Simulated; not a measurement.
Level of theory: DFT PBE, scalar-relativistic, plane waves, PAW. All cells share a 420 eV cutoff and Γ-centred k meshes spaced about 0.3 Å⁻¹ or finer (0.25 for metals, 2π included). No spin polarisation in the final relaxations.

All energies are static (0 K, no zero-point motion). All come from trial cells, and lower structures may exist.

**Question.** Order these relaxed structures of SiB3 by energy, lowest first, with the energy over the lowest of them.
1. Space group P6_3/mmc (No. 194), hexagonal, a = 2.927 Å, c = 8.691 Å. Around Si lie 6 B at 2.16 Å; B on a site of symmetry 3m has 1 B at 1.64 Å, 3 B at 1.88 Å and 3 Si at 2.16 Å; around B on a site of symmetry -6m2 lie 6 B at 1.88 Å.
2. Space group R-3m (No. 166), trigonal, a = 5.040 Å, c = 15.390 Å. Si is surrounded by 3 B at 1.98 Å; B has 4 B at 1.73–1.77 Å and 1 Si at 1.98 Å.
3. Space group R-3m (No. 166), trigonal, a = 6.267 Å, c = 13.054 Å. Around Si on its first site lie 3 B at 2.03 Å and 1 Si at 2.28 Å; around Si on its second site lie 6 B at 2.06–2.08 Å; B on its first site is surrounded by 4 B at 1.76–1.83 Å and 2 Si at 2.06–2.08 Å; B on its second site is surrounded by 5 B at 1.76–1.93 Å and 1 Si at 2.03 Å.
4. Space group R-3 (No. 148), trigonal, a = 4.366 Å, c = 14.842 Å. Si is surrounded by 3 B at 2.13 Å; around B lie 5 B at 1.73–1.78 Å and 1 Si at 2.13 Å.

**Answer.** 3 (0 meV/atom), 4 (99 meV/atom), 1 (111 meV/atom), 2 (133 meV/atom). Forms: 3 R-3m; 4 R-3; 1 P6_3/mmc; 2 R-3m. Counting B atoms around Si (those within 1.25 times the shortest such distance or 1.15 times the sum of covalent radii; a slash parts the counts of unlike sites): cell 3 has Si 3/6; cell 4 has Si 3; cell 1 has Si 6; cell 2 has Si 3. Cell 3 holds Si–Si pairs (shortest 2.28 Å) and B–B bonds in all directions (shortest 1.76 Å); cell 4 holds B–B nets (shortest 1.73 Å); cell 1 holds B–B nets (shortest 1.64 Å); cell 2 holds B–B units of three or more atoms (shortest 1.73 Å). Even the lowest lies +0.30 eV/atom against the elements.

The k mesh leaves some 4 meV/atom of noise in the energy of each metallic cell. Weakly bound directions are ill-defined at this level, which has no dispersion term (R-3), and this can change margins and order among such cells. Cells relaxed within their symmetry can be saddle points. Some candidate types were left out of the draw beforehand, so a known form may be missing.

Time and hardware: 8 of the runs behind this (inputs of 8 to 16 atoms; 2 unconverged or failed) lasted 8.4 to 64 s of wall time each (median 13 s), on one thread of AMD EPYC 9R45 (Zen 5). Launch command: `dft run input.yaml --threads 1 --pin off --max-ram 2560MiB --backend cpu --events-out ev --progress --plain --runs-dir out`. The hosts were shared, so the times are rough. The program was a development build.
